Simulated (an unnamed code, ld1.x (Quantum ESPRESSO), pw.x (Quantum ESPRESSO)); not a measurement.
From atom to crystal: PAW potential for B

ld1.x (Quantum ESPRESSO) 7.5 input, shortened:

```
&input
   title='B', zed=5., rel=1, dft='PBE', iswitch=3,
   config='[He] 2s2 2p1 3d-2'
 /
 &inputp
   pseudotype=3, lpaw=.true., tm=.true., lloc=-1, rcloc=2.20,
   nlcc=.true., new_core_ps=.true.,
   which_augfun='PSQ', rmatch_augfun_nc=.true.
 /
6
2S  1  0   2.00   0.00  1.20  1.50  0.0
2S  1  0   0.00   0.80  1.20  1.50  0.0
2P  2  1   1.00   0.00  2.00  2.55  0.0
2P  2  1   0.00   1.70  2.00  2.55  0.0
3D  3  2  -2.00   0.30  2.25  2.40  0.0
3D  3  2  -2.00   2.10  2.25  2.40  0.0
 &test
   configts(1)='2s2 2p1'
 /
```

Crystal test: fcc B in pw.x 7.5, no spin, 18³ k-points, Fermi–Dirac smearing 0.01 Ry, cutoffs 40/320 Ry. The reference is all-electron LAPW (unnamed code) with the same functional, mesh and smearing; V0 and B0 come from Birch–Murnaghan fits to the pressures at five volumes. Errors are pseudo minus all-electron; Δ is the rms difference of the E(V) curves that follow from these fits, minima aligned, over ±6 % about the mean V0. Mesh and smearing are coarse, so the numbers serve the comparison and aren't converged zero-temperature values; the lattice is a test structure that the element need not adopt.

All-electron: a0 = 2.867 Å (V0 = 5.89 Å³/atom), B0 = 270.8 GPa.

Q: How far does the potential miss the all-electron equation of state?

A: mean pressure error (GPa): +16.01; a0 (Å): 2.907; a0 error (%): +1.39; B0 error (%): +27.0; Δ (meV/atom): 17.7. The largest radius (2.55 bohr) exceeds half the bond length (1.92 bohr), so the spheres overlap, which is one possible source of error among others. This is a poor potential for the solid.

```csv
V (Å³/atom),P all-electron (GPa),P pseudo (GPa)
5.603,14.83,38.57
5.751,6.76,26.04
5.898,-0.40,15.05
6.045,-6.74,5.42
6.193,-12.37,-2.96
```

Q: At the middle volume, how do free energy and pressure move when the wave cutoff is lowered (ecutrho held at 320 Ry)?

A:

```
cutoff (Ry)  shift of F (meV/atom)  shift of P (GPa)
         18                  +28.3             -5.38
         24                   +7.7             -0.26
         32                   +1.0             -0.26
```

Input at the middle volume:

```
&control
  calculation='scf', prefix='x', pseudo_dir='./', outdir='./tmp', tstress=.true., disk_io='low'
/
&system
  ibrav=0, nat=1, ntyp=1, ecutwfc=40, ecutrho=320, nbnd=8,
  occupations='smearing', smearing='fd', degauss=0.01
/
&electrons
  conv_thr=1e-09, mixing_beta=0.4, electron_maxstep=70
/
ATOMIC_SPECIES
B 1.0 B.UPF
CELL_PARAMETERS angstrom
  0.00000000 1.43403007 1.43403007
  1.43403007 0.00000000 1.43403007
  1.43403007 1.43403007 0.00000000
ATOMIC_POSITIONS crystal
B 0.0000 0.0000 0.0000
K_POINTS automatic
18 18 18 0 0 0
```

```bash
pw.x < B.scf.in > B.scf.out
```

Lines of the output:

```
Message from routine setup:
     using ibrav=0 with symmetry is DISCOURAGED, use correct ibrav instead
     lattice parameter (alat)  =       3.8324  a.u.
     unit-cell volume          =      39.8017 (a.u.)^3
     number of electrons       =         3.00
     number of Kohn-Sham states=            8
     kinetic-energy cutoff     =      40.0000  Ry
     charge density cutoff     =     320.0000  Ry
     scf convergence threshold =      1.0E-09
     Exchange-correlation= SLA  PW   PBX  PBC
     number of k points=   195  Fermi-Dirac smearing, width (Ry)=  0.0100
     iteration #  1     ecut=    40.00 Ry     beta= 0.40
     total energy              =     -11.36663373 Ry
     estimated scf accuracy    <       0.00779543 Ry
     iteration #  2     ecut=    40.00 Ry     beta= 0.40
     negative rho (up, down):  1.153E-05 0.000E+00
     total energy              =     -11.36184149 Ry
     estimated scf accuracy    <       0.00234217 Ry
     iteration #  3     ecut=    40.00 Ry     beta= 0.40
     negative rho (up, down):  3.079E-07 0.000E+00
     total energy              =     -11.36211493 Ry
     estimated scf accuracy    <       0.00001946 Ry
     iteration #  4     ecut=    40.00 Ry     beta= 0.40
     negative rho (up, down):  2.104E-05 0.000E+00
     total energy              =     -11.36210864 Ry
     estimated scf accuracy    <       0.00003837 Ry
     iteration #  5     ecut=    40.00 Ry     beta= 0.40
     negative rho (up, down):  2.616E-05 0.000E+00
     total energy              =     -11.36210973 Ry
     estimated scf accuracy    <          9.5E-09 Ry
     iteration #  6     ecut=    40.00 Ry     beta= 0.40
     negative rho (up, down):  2.284E-05 0.000E+00
     total energy              =     -11.36210977 Ry
     estimated scf accuracy    <       0.00000002 Ry
     iteration #  7     ecut=    40.00 Ry     beta= 0.40
     negative rho (up, down):  2.276E-05 0.000E+00
     the Fermi energy is    14.6086 ev
!    total energy              =     -11.36210977 Ry
     estimated scf accuracy    <          8.1E-11 Ry
     smearing contrib. (-TS)   =      -0.00099420 Ry
     convergence has been achieved in   7 iterations
     negative rho (up, down):  2.276E-05 0.000E+00
          total   stress  (Ry/bohr**3)                   (kbar)     P=      150.47
```

The 8 pw.x runs together took about 28 s on one core of a shared server CPU.
